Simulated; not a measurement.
GdBi (WC-type structure)

The computed numbers are results of PBE+U (U_eff = 6 eV on Gd 4f), scalar-relativistic (collinear spin) in a plane-wave PAW code at 420 eV, 8×8×8 k-mesh, Gaussian smearing of 0.05 eV. The datasets are the program's generated set soft_2.

```
CELL_PARAMETERS angstrom
4.42085 0.00000 0.00000
-2.21042 3.82857 0.00000
0.00000 0.00000 4.00214
ATOMIC_POSITIONS crystal
Gd 0.00000 0.00000 0.00000
Bi 0.66667 0.33333 0.50000
```

This is a trial structure: such lanthanide and actinide compounds mostly take the rock-salt structure.

The geometry is fixed. Moments are started on Gd in several ways. q is the propagation vector of an order in a doubled cell, in units of this cell's reciprocal vectors; doubled cells take an equivalent mesh or are counted from a ferromagnetic run in the same cell, unless said otherwise. Energies count from the first row, the state in which the cell was relaxed.

The starts:
- ferromagnetic
- no spin polarisation
- antiparallel, q = (0, 0, 1/2)
- antiparallel, q = (0, 1/2, 0)
- antiparallel, q = (0, 1/2, 1/2)

Which start ends lowest?

Lowest: antiparallel, q = (0, 0, 1/2), though «antiparallel, q = (0, 1/2, 0)» lies within 0.9 meV/atom, too near to part.

| start | largest typed moment (μB) | ΔE (meV/atom) | gap on the mesh (eV) | P (GPa) | final spin moments (μB) |
| --- | --- | --- | --- | --- | --- |
| ferromagnetic | 7.82* | 0.0 | metal | 0.1 | Gd 7.11; Bi -0.09 |
| no spin polarisation | 0.00 | 4318.7 | metal | 4.1 | none |
| antiparallel, q = (0, 0, 1/2) | 7.00* | -6.7 | metal | 0.1 | Gd 7.18, -7.18 |
| antiparallel, q = (0, 1/2, 0) | 7.00* | -5.9 | metal | 0.1 | Gd 7.17, -7.17 |
| antiparallel, q = (0, 1/2, 1/2) | 7.00* | 0.0 | metal | 0.1 | Gd 7.13, -7.13 |

A star marks runs that didn't start from the typed moments alone: they went on from the state of an earlier run.

The program warned that a state may lie lower still than the lowest row, perhaps of another order.

The program noted a lower state or an instability beside: antiparallel, q = (0, 1/2, 1/2). The lower rows of the table may be what it saw.

The row without spin polarisation prices the pairing of the open shell's electrons, in one of several fillings that the shell can take under U, not a magnetic ordering energy.

Only orders that fit these small cells were tried, so the real crystal's order may be another.

Hund's first rule gives Gd³⁺ with 7 f electrons 7 unpaired spins, a spin moment of 7 μB; the run has 7.18 μB on Gd (atomic spheres) and 7.02 f electrons on orthogonalised orbitals. The moment is close to the ion's, so in this run the shell is localised and nearly fully polarised.

No spin–orbit coupling, a notable omission for heavy elements. Site moments are of spin, integrated over atomic spheres.

Run times: 7 of the runs behind this (inputs of 2 to 4 atoms) needed 11 s to 3.9 min of wall time each (median 44 s), on 2 threads of Arm Neoverse V2. Among them: PBE+U single point (5 runs, 2 to 4 atoms), 11 to 54 s each; PBE+U fixed-volume relaxation (2 atoms), 44 s. Launch command: `dft run input.yaml --threads 2 --pin off --max-ram 2662MiB --backend cpu --events-out ev --progress --plain --runs-dir out`. The times give a sense of scale, and aren't a controlled comparison. The hosts were shared, so the times are rough. The program was a development build.
